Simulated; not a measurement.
Single sheet of Te2Mo (a trial structure of the 1H type):

```
CELL_PARAMETERS angstrom
3.50445 0.00000 0.00000
-1.75222 3.03494 0.00000
0.00000 0.00000 32.00000
ATOMIC_POSITIONS crystal
Mo 0.00000 0.00000 0.50000
Te 0.33333 0.66667 0.55677
Te 0.33333 0.66667 0.44323
```

Theory: DFT PBE+D3(BJ), scalar-relativistic, plane waves, PAW. Cutoff 420 eV; k points 12×12×1 on the computed 6-atom cell (Γ-centred); Gaussian smearing, width 0.02 eV; no spin polarisation. The sheet is isolated along c (Coulomb cut-off).

Two copies are stacked at this cell; shifts count in fractions of a and b, turns are about the origin, and heights relax. Binding counts from two free sheets, negative where bound; one atom of each layer keeps its place in the plane.

(1) What binding, spacing and gap does each stacking have?

Spin-orbit coupling is left out, which matters for the bands of heavy elements. An atom lies near a switch of its D3 coefficient C6 between reference coordination numbers, so the dispersion energy changes steeply there and can make or shift the minimum.

## Answers

(1)
```csv
stacking,binding (meV/Å²),centre to centre (Å),between outer atoms (Å),gap (mesh and path)
"Upper layer shifted by (0, 0)",-21.8,7.62,3.98,1.07 eV
"Upper layer shifted by (0.333, 0.667)",-35.1,6.87,3.24,0.88 eV
"Upper layer shifted by (0.667, 0.333)",-35.1,6.87,3.24,0.88 eV
"Upper layer shifted by (0.5, 0)",-31.8,7.04,3.41,1.01 eV
"Upper layer turned by 180 degrees and shifted by (0, 0)",-31.0,7.01,3.38,1.03 eV
"Upper layer turned by 180 degrees and shifted by (0.333, 0.667)",-36.8,6.85,3.22,0.84 eV
"Upper layer turned by 180 degrees and shifted by (0.667, 0.333)",-22.4,7.59,3.96,1.10 eV
"Upper layer turned by 180 degrees and shifted by (0.5, 0)",-26.9,7.28,3.65,1.04 eV
```

Wall times, where recorded: PBE+D3(BJ) cell relaxation (3 atoms), 23 s on one thread of Intel Xeon 6975P-C (Granite Rapids); PBE+D3(BJ) relaxation (8 runs, 6 atoms), 90 s to 6.3 min each on 2 threads of Arm Neoverse V2. Launch command of the longest: `dft run input.yaml --threads 2 --pin off --max-ram 5120MiB --backend cpu --events-out ev --progress --plain --runs-dir out`. This isn't a like-for-like benchmark. The hosts were shared with other jobs. The program was a development build.
